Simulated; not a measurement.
The calculation used DFT PBE, scalar-relativistic, plane waves, PAW. Settings: cutoff 420 eV, Γ-centred meshes spaced at most about 0.3 Å⁻¹, and about 0.25 Å⁻¹ or finer for metals (2π included), Gaussian smearing. No spin polarisation.

Temperature and zero-point effects are left out.

Two relaxed structures of Y2BN3:

1.

```cif
data_structure
_symmetry_space_group_name_H-M 'R-3m:H'
_symmetry_Int_Tables_number 166
_cell_length_a 3.5558
_cell_length_b 3.5558
_cell_length_c 23.5603
_cell_angle_alpha 90.000
_cell_angle_beta 90.000
_cell_angle_gamma 120.000
_cell_volume 257.98
loop_
_atom_site_label
_atom_site_type_symbol
_atom_site_symmetry_multiplicity
_atom_site_Wyckoff_symbol
_atom_site_fract_x
_atom_site_fract_y
_atom_site_fract_z
_atom_site_occupancy
Y1 Y 6 c 0.00000 0.00000 0.72678 1
B1 B 3 b 0.66667 0.33333 0.83333 1
N1 N 3 a 0.00000 0.00000 0.00000 1
N2 N 6 c 0.66667 0.33333 0.77644 1
```

2.

```cif
data_structure
_symmetry_space_group_name_H-M 'Pmm2'
_symmetry_Int_Tables_number 25
_cell_length_a 2.9214
_cell_length_b 3.1373
_cell_length_c 7.9033
_cell_angle_alpha 90.000
_cell_angle_beta 90.000
_cell_angle_gamma 90.000
_cell_volume 72.43
loop_
_atom_site_label
_atom_site_type_symbol
_atom_site_symmetry_multiplicity
_atom_site_Wyckoff_symbol
_atom_site_fract_x
_atom_site_fract_y
_atom_site_fract_z
_atom_site_occupancy
Y1 Y 1 c 0.50000 0.00000 0.00026 1
Y2 Y 1 a 0.00000 0.00000 0.39047 1
B1 B 1 d 0.50000 0.50000 0.68257 1
N1 N 1 b 0.00000 0.50000 0.14672 1
N2 N 1 b 0.00000 0.50000 0.77835 1
N3 N 1 d 0.50000 0.50000 0.50164 1
```

Question: Which form is favoured at zero pressure, and by what margin per atom?

Answer: Cell 1 is lower, by 0.57 eV/atom. Cell 1 has space group R-3m (No. 166), 14.3 Å³/atom and a gap of 1.57 eV on its mesh; cell 2 has space group Pmm2 (No. 25), 12.1 Å³/atom and no gap. Counting N atoms around B and Y (those within 1.25 times the shortest such distance or 1.15 times the sum of covalent radii; a plus sign parts nearer from farther groups; a slash parts the counts of unlike sites), cell 1 has Y 6, B 2 and cell 2 has Y 6/4+4, B 1+2. The lower one is the more open, so pressure narrows the difference. In cell 1, around Y lie 6 N at 2.36–2.49 Å; B is surrounded by 2 N at 1.34 Å; around N on a site of symmetry -3m lie 6 Y at 2.49 Å; 1 more site not described. In cell 2, Y on its first site has 4 N at 2.44 Å, 4 N at 2.77 Å, 2 Y at 2.92 Å and 2 B at 2.96 Å; around B lie 1 N at 1.43 Å, 2 N at 1.65 Å, 2 B at 2.92 Å and 2 Y at 2.96 Å; N on its first site has 6 Y at 2.44–2.48 Å, 3 N at 2.91–2.92 Å and 4 N at 3.14–3.16 Å; 3 more sites not described. Both come from invented guesses.

Kohn–Sham gaps at this level usually fall short of measured ones. Cells relaxed within their symmetry can be saddle points.
